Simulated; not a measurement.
Theory: DFT PBE+D3(BJ), scalar-relativistic, plane waves, PAW. All cells share a 420 eV cutoff and Γ-centred k meshes spaced at most about 0.3 Å⁻¹ (about 0.25 or finer for metals, 2π included). No spin polarisation.

These are static total energies at zero pressure.

Compare these two cells of H₄SO, each relaxed at this level.

1.

```
H S O
1.0
     2.51772    0.00000    0.00000
     0.00000    2.51772    0.00000
     0.00000    0.00000    6.89091
H S O
4 1 1
Direct
  0.50000 0.50000 0.87626
  0.50000 0.50000 0.12374
  0.50000 0.00000 0.50000
  0.00000 0.50000 0.50000
  0.00000 0.00000 0.00000
  0.50000 0.50000 0.50000
```

2.

```
H S O
1.0
     3.84962    0.00000    0.00000
     0.00000    3.84962    0.00000
     0.00000    0.00000    2.68389
H S O
4 1 1
Direct
  0.19899 0.50000 0.50000
  0.80101 0.50000 0.50000
  0.50000 0.19899 0.50000
  0.50000 0.80101 0.50000
  0.00000 0.00000 0.00000
  0.50000 0.50000 0.50000
```

Question: Which is lower in energy, and by how much?

Answer: Cell 1 is lower, by 60 meV/atom. Cell 1 has space group P4/mmm (No. 123), 7.3 Å³/atom and no gap on its mesh; cell 2 has space group P4/mmm (No. 123), 6.6 Å³/atom and no gap. Counting H or S atoms around O (for each partner element, those within 1.25 times its shortest distance or 1.15 times the sum of covalent radii, where it is the nearest in units of that sum or under 1.3), cell 1 and cell 2 both have O 4. Even the lower one lies +0.26 eV/atom against the reference forms of the elements (uncorrected), so neither is stable at this level. Both come from invented guesses. The lowest form computed isn't among them: it has space group P4/mmm (No. 123), 7.5 Å³/atom and lies 51 meV/atom below the best shown.

With hydrogen, zero-point motion can shift such differences by 10 meV/atom or more. Cells relaxed within their symmetry can be saddle points. Some structure types and database cells were kept out of the candidates from the start, so a known form may be missing.
